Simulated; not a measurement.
# Structure relaxation of Cr2B

Method: DFT PBE, scalar-relativistic, plane waves, PAW. Cutoff 420 eV, Γ-centred k mesh, Gaussian smearing, no spin polarisation in the final step.

Cr2B was placed on the cadmium chloride structure type (R-3m, No. 166), with B in place of Cd, Cr in place of Cl, at a guessed volume.

```
CELL_PARAMETERS angstrom
1.39198 0.80366 4.20415
-1.39198 0.80366 4.20415
0.00000 -1.60732 4.20415
ATOMIC_POSITIONS crystal
Cr 0.75000 0.75000 0.75000
Cr 0.25000 0.25000 0.25000
B 0.00000 0.00000 0.00000
```

Cell and atoms relax at zero pressure; the relaxation can't lower the symmetry of the start. After a coarse first stage the cell is made exact in the group found at 0.06 Å.

Formation energies are uncorrected and refer to the elements' standard structures at the same level.

(1) Which crystal results?

(2) What are its volume, energy, density and gap?

Answers

(1) It keeps R-3m (No. 166). The result has the cadmium chloride structure. Conventional cell: a = 2.840 Å, c = 13.285 Å. Cr is coordinated by 3 B at 2.01 Å; around B lie 6 Cr at 2.01 Å.

```
Cr B
1.0
     1.42004    0.81986    4.42827
    -1.42004    0.81986    4.42827
     0.00000   -1.63973    4.42827
Cr B
2 1
Direct
  0.75462 0.75462 0.75462
  0.24538 0.24538 0.24538
  0.00000 0.00000 0.00000
```

(2) The volume per atom is 10.31 Å³. The density is 6.16 g/cm³. The energy over the elements is 0.11 eV/atom and the gap on the 18×18×18 mesh is 0 eV (a metal).

The final run used a 18×18×18 mesh on its 3-atom cell and 0.10 eV smearing. For metals, differences of a few meV/atom aren't resolved. A structure relaxed within its symmetry needn't be a true minimum. The steps took about 120 core-seconds in all.

Cost: 3 runs of about 2 core-minutes in all, on Arm Neoverse V2 (shared hosts).